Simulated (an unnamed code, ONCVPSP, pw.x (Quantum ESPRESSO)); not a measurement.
W (Z = 74): does the ONCV potential hold in the solid?

| Quantity | Value |
| --- | --- |
| Element | tungsten (W) |
| Generator | ONCVPSP 4.0.1.1 (patched build) |
| Type | optimised norm-conserving Vanderbilt (ONCV) |
| Functional | PBE |
| Relativity | scalar-relativistic |
| Frozen core | [Xe] 4f14 |
| Valence charge | 6 |
| Reference configuration | 5d4 6s1 6p1 |
| Partial waves | 6s: rc 2.45 bohr, ncon 3, nbas 6, qcut 2.6 1/bohr, 1 projector; 6p: rc 3.40 bohr, ncon 4, nbas 7, qcut 2.1 1/bohr, 2 projectors, debl 1.7 Ha; 5d: rc 2.65 bohr, ncon 3, nbas 7, qcut 6 1/bohr, 2 projectors, debl 2.7 Ha |
| Local potential | polynomial inside 2.00 bohr (lpopt 3, dvloc0 2 Ha) |
| Core correction | polynomial model core, fcfact 0.55 |

Crystal test: fcc W in pw.x 7.5, no spin, 14³ k-points, Fermi–Dirac smearing 0.01 Ry, cutoffs 50/200 Ry. The reference is all-electron LAPW (unnamed code) with the same functional, mesh and smearing; V0 and B0 come from Birch–Murnaghan fits to the pressures at five volumes. Errors are pseudo minus all-electron; Δ is the rms difference of the E(V) curves that follow from these fits, minima aligned, over ±6 % about the mean V0. Mesh and smearing are coarse, so the numbers serve the comparison and aren't converged zero-temperature values; the lattice is a test structure that the element need not adopt.

| V (Å³/atom) | P all-electron (GPa) | P pseudo (GPa) |
| --- | --- | --- |
| 15.654 | 15.90 | 11.39 |
| 16.066 | 7.42 | 3.48 |
| 16.478 | -0.06 | -3.51 |
| 16.890 | -6.66 | -9.68 |
| 17.302 | -12.47 | -15.11 |

All-electron: a0 = 4.039 Å (V0 = 16.47 Å³/atom), B0 = 280.9 GPa.

Pseudopotential: mean pressure error (GPa): -3.51; a0 (Å): 4.022; a0 error (%): -0.43; B0 error (%): -1.7; Δ (meV/atom): 12.9. The largest radius (3.40 bohr) exceeds half the bond length (2.70 bohr), so the spheres overlap, which is one possible source of error among others.

Problem. At the middle volume, how do free energy and pressure move when the wave cutoff is lowered (ecutrho kept at four times it)?

Solution.

| cutoff (Ry) | shift of F (meV/atom) | shift of P (GPa) |
| --- | --- | --- |
| 22 | +159.2 | -10.64 |
| 30 | +1.7 | -0.17 |
| 40 | +0.1 | -0.00 |

The run at the middle volume (104 k-points, 7 iterations) took about 11 s on one core of a shared host (Neoverse-N1, 64 threads, 124 GiB, load 54).
